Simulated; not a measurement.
Two states of KFe2Sb2

```
K Fe Sb
1.0
    -0.00720    4.20341    0.01494
     4.21867   -0.00720    0.03437
     2.04313    2.07090   -7.65183
K Fe Sb
1 2 2
Direct
  0.04187 0.05868 0.01522
  0.75862 0.28271 0.51197
  0.21395 0.76633 0.47995
  0.32704 0.31831 0.26280
  0.60174 0.62125 0.73894
```

Method: r2SCAN, with U_eff = 1.45 eV on Fe d (all-electron-ortho-atomic projectors); PAW, plane waves to 500 eV, 5×5×3 (shifted by 0, 0.5, 0 steps) mesh, cold occupations (width 0.0303 eV), atoms fixed.

State A: Fe2 along (0.00, 1.00, 0.00), Fe3 along (0.00, 1.00, 0.00) (spinors with spin-orbit coupling). State B: Fe2 along (0.25, 0.25, -0.93), Fe3 along (-0.25, -0.25, 0.93) (spinors with spin-orbit coupling).

Question: Which state is lower, and how do they differ?

Answer: State B is lower by 16.9 meV an atom at zero smearing.

```
state  free energy (meV/atom)  largest moment in a small sphere (μB)  net moment (μB/cell)  gap on mesh (eV)  pressure (GPa)  largest force (eV/Å)
    A                    16.9                                   3.08                  6.47             metal            -0.6                  2.15
    B                     0.0                                   3.16                  0.04             metal            -0.4                  2.30
```

Origin: a cell with some sites substituted, so it need not be a known compound. Caveats: the k mesh is coarse if the cell is a metal; atoms or cell far from equilibrium.

Of two timed runs behind this (inputs of 5 atoms), the shorter took 6.9 min of wall time and the longer 7.6 min, on 2 threads (processor not recorded). The program was a development build.
